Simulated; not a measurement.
## Trial structures of Sc2SiF2: starts and ends

Method: DFT PBE, scalar-relativistic, plane waves, PAW. Settings: cutoff 420 eV, Γ-centred meshes spaced at most about 0.3 Å⁻¹, and about 0.25 Å⁻¹ or finer for metals (2π included), Gaussian smearing. No spin polarisation in the final relaxations.

Each guess was relaxed in cell and atoms at zero pressure, within the symmetry of its start. Temperature and zero-point effects are left out. Coordination counts F atoms around Sc and Si (those within 1.25 times the shortest such distance or 1.15 times the sum of covalent radii, 1.27 where that leaves under three; a plus sign parts nearer from farther groups; the shortest distance is added where it exceeds 1.18 times the sum of covalent radii; a slash parts the counts of unlike sites).

| guess | made from | start group | V start (Å³/atom) | end group | V end (Å³/atom) | coordination at the end | gap on mesh (eV) | E over the lowest end (meV/atom) |
| --- | --- | --- | --- | --- | --- | --- | --- | --- |
| 1 | YCu2Sn2 type | P4/nmm | 14.7 | P4/nmm | 14.8 | Sc 4/5, Si 9 from 3.0 Å | 0 | 379 |
| 2 | random cell | P-6m2 | 17.9 | P-6m2 | 15.3 | Sc 6, Si 2+6 from 3.2 Å | 0 | 637 |
| 3 | HoCo2B2 type | I4/mmm | 14.4 | I4/mmm | 14.4 | Sc 4, Si 8 from 3.5 Å | 0 | 0 |
| 4 | random cell | P4mm | 15.5 | ? | ? | ? | ? | ? |
| 5 | Ho2SeO2 type | P-3m1 | 13.3 | P-3m1 | 15.5 | Sc 4, Si 6 from 3.3 Å | 0 | 23 |
| 6 | random cell | P6/mmm | 17.1 | P6/mmm | 20.8 | Sc 2, Si 6 from 3.2 Å | 0 | 1016 |

Guess 4 as it starts:

```
Sc Si F
1.0
     4.32682    0.00000    0.00000
     0.00000    4.32682    0.00000
     0.00000    0.00000    4.12994
Sc Si F
2 1 2
Direct
  0.50000 0.00000 0.18374
  0.00000 0.50000 0.18374
  0.00000 0.00000 0.64941
  0.50000 0.00000 0.67693
  0.00000 0.50000 0.67693
```

Task: Fill in the missing row: what does this guess relax into, and where does it rank?

Result: It ends in space group P4/mmm (No. 123), with a = 5.461 Å, c = 4.012 Å, 23.9 Å³/atom and no gap. It lies 0.58 eV/atom over the lowest end, above guess 1 and below guess 2. The shortest distance is 2.01 Å (Sc–F) in this end and 2.25 Å (Sc–F) in the lowest (guess 3).

```xyz
5
Lattice="5.4609 0.0000 0.0000 0.0000 5.4609 0.0000 0.0000 0.0000 4.0119" Properties=species:S:1:pos:R:3 pbc="T T T"
Sc    2.7305    0.0000    0.0000
Sc    0.0000    2.7305    0.0000
Si    0.0000    0.0000    0.0000
F     2.7305    0.0000    2.0059
F     0.0000    2.7305    2.0059
```

Energies over the elements count from the elements' standard structures at the same level (F₂ as a molecule), with no fitted energy shifts.

Task: Is the lowest end bound against the elements?

Result: Yes: its formation energy is −2.27 eV/atom. A negative formation energy is needed for stability but isn't enough: competing phases decide.

The zero gap of P-3m1 may come from the functional, which often closes small gaps, or the cell may be a true semimetal. Cells relaxed within their symmetry can be saddle points. A lower structure may well exist outside this small set. Some structure types and database cells were kept out of the candidates from the start, so a known form may be missing.

Timing: 6 of the runs behind this (PBE cell relaxation; inputs of 5 to 10 atoms) took 1.8 to 8.5 min of wall time each (median 3.4 min), on one thread of Intel Xeon at 2.5 GHz (Skylake/Cascade Lake). Launch command: `dft run input.yaml --threads 1 --pin off --max-ram 2560MiB --backend cpu --events-out ev --progress --plain --runs-dir out`. The hosts were shared, and the program was a development build.
